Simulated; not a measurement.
Zr₆GeRu: competing structures

Theory: DFT PBE, scalar-relativistic, plane waves, PAW. Settings: cutoff 420 eV, Γ-centred meshes spaced at most about 0.3 Å⁻¹, and about 0.25 Å⁻¹ or finer for metals (2π included), Gaussian smearing. No spin polarisation.

Formation energies are uncorrected and refer to the elements' standard structures at the same level.

Temperature and zero-point effects are left out. Larger cells and other orderings weren't all tried, so the list isn't exhaustive. The k mesh leaves some 4 meV/atom of noise in the energy of each metallic cell.

Invented guesses were relaxed alike, and ends that match in structure were merged. ΔE counts from the first row. Coordination counts Ru or Zr atoms around Ge (for each partner element, those within 1.25 times its shortest distance or 1.15 times the sum of covalent radii, where it is the nearest in units of that sum or under 1.3; a plus sign parts groups by distance over the sum of covalent radii).

| # | reached from | type and space group | atoms | Å³/atom | coordination | ΔE (meV/atom) | gap on mesh (eV) |
| --- | --- | --- | --- | --- | --- | --- | --- |
| 1 | a cell proposed by chemical analogy | P4/mmm (No. 123) | 8 | 20.5 | Ge 8+2 | 0 | 0.00 |
| 2 | a relaxed cell, shaken at random and relaxed again | R-3 (No. 148) | 8 | 20.5 | Ge 12 | 12 | 0.00 |
| 3 | Nb6SiSn type (Pm-3) | Pm-3 (No. 200) | 8 | 20.2 | Ge 12 | 29 | 0.00 |
| 4 | MnCuPt6 type (Fm-3m) | Fm-3m (No. 225) | 8 | 20.4 | Ge 12 | 81 | 0.00 |
| 5 | MnAlNi6 type (P4/mmm) | P4/mmm (No. 123) | 8 | 20.2 | Ge 12 | 89 | 0.00 |
| 6 | TaNbAl6 type (P4/mmm) | P4/mmm (No. 123) | 8 | 20.3 | Ge 12 | 90 | 0.00 |
| 7 | GdHoAl6 type (P-6m2) | P-6m2 (No. 187) | 8 | 20.4 | Ge 12 | 120 | 0.00 |

The lowest: Space group P4/mmm (No. 123), tetragonal, a = 3.417 Å, c = 14.049 Å. Around Zr on its first site lie 4 Ge at 2.84 Å, 5 Zr at 2.98–3.09 Å and 4 Zr at 3.42 Å; Zr on its second site has 4 Ru at 2.88 Å, 5 Zr at 3.14–3.16 Å and 4 Zr at 3.42 Å; Zr on its third site has 8 Zr at 3.09–3.16 Å, 4 Zr at 3.42 Å, 1 Ge at 3.43 Å and 1 Ru at 3.60 Å; Ge is surrounded by 8 Zr at 2.84 Å, 4 Ge at 3.42 Å and 2 Zr at 3.43 Å; around Ru lie 8 Zr at 2.88 Å, 4 Ru at 3.42 Å and 2 Zr at 3.60 Å. Its energy over the elements is −0.30 eV/atom. It lies below the elements, which doesn't yet make it stable against other compounds or structures. An observed structure of this formula, if there is one, may be missing.

```cif
data_structure
_symmetry_space_group_name_H-M 'P4/mmm'
_symmetry_Int_Tables_number 123
_cell_length_a 3.4174
_cell_length_b 3.4174
_cell_length_c 14.0494
_cell_angle_alpha 90.000
_cell_angle_beta 90.000
_cell_angle_gamma 90.000
_cell_volume 164.08
loop_
_atom_site_label
_atom_site_type_symbol
_atom_site_symmetry_multiplicity
_atom_site_Wyckoff_symbol
_atom_site_fract_x
_atom_site_fract_y
_atom_site_fract_z
_atom_site_occupancy
Zr1 Zr 2 h 0.50000 0.50000 0.39382 1
Zr2 Zr 2 h 0.50000 0.50000 0.88839 1
Zr3 Zr 2 g 0.00000 0.00000 0.74383 1
Ge1 Ge 1 b 0.00000 0.00000 0.50000 1
Ru1 Ru 1 a 0.00000 0.00000 0.00000 1
```

The second: Space group R-3 (No. 148), trigonal, a = 7.983 Å, c = 8.908 Å. Around Zr lie 2 Zr at 2.72–2.83 Å, 1 Ru at 2.80 Å, 2 Ge at 3.05–3.12 Å, 6 Zr at 3.26–3.28 Å, 1 Ru at 3.30 Å and 2 Zr at 3.65 Å; Ge is surrounded by 12 Zr at 3.05–3.12 Å; around Ru lie 6 Zr at 2.80 Å and 6 Zr at 3.30 Å. Counting Ru or Zr atoms around Ge, the first has Ge 8+2 and the second has Ge 12. Cells relaxed within their symmetry can be saddle points. Some types were kept out of the candidates beforehand, so the set may lack a known form.
